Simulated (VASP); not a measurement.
# MoS₂: self-consistent run

MoS₂, sheet, 3 atoms in the cell. PBEsol; PAW potentials S, Mo_sv (PBE set).

The cell is changed on purpose: last atom moved by 0.05 Å along z.

What the run is for: forces.

## Input

INCAR:
```
ALGO = Normal
DIPOL = 0.5 0.5 0.501
EDIFF = 1E-8
EFERMI = MIDGAP
ENCUT = 590
GGA = PS
GGA_COMPAT = F
IDIPOL = 3
ISIF = 0
ISMEAR = 0
LASPH = T
LCHARG = F
LDIPOL = T
LREAL = F
LWAVE = F
NBANDS = 35
NELM = 120
PREC = Accurate
SIGMA = 0.03
```

KPOINTS:
```
Automatic mesh
0
Gamma
  16 16 1
  0 0 0
```

POSCAR:
```
MoS2
1.0
    3.1599999999      0.0000000000      0.0000000000
    1.5800000000      2.7366402759      0.0000000000
    0.0000000000      0.0000000000     19.0811500000
S Mo
2 1
Direct
    0.0000000000      0.0000000000      0.4192619400
    0.0000000000      0.0000000000      0.5807380600
    0.6666666700      0.6666666700      0.5027815400
```

Commands:
```
cat potpaw_PBE.64/S/POTCAR potpaw_PBE.64/Mo_sv/POTCAR > POTCAR
mpirun -np 1 vasp_std > vasp.out
```

## Result

- Gap on the mesh (eV): 1.655
- Fermi level (eV): -0.934

Levels at the zone centre (eV from the valence top there):

| 1 | 2 | 3 |
|---|---|---|
| -1.607 | 0.000 | 2.691 |

The largest force is 1.694 eV/A.

Limits: The sheet's bonds weren't relaxed.

VASP 6.6.1 took 253 s on 1 core (AMD EPYC 9R45 (Zen 5)), a shared host.
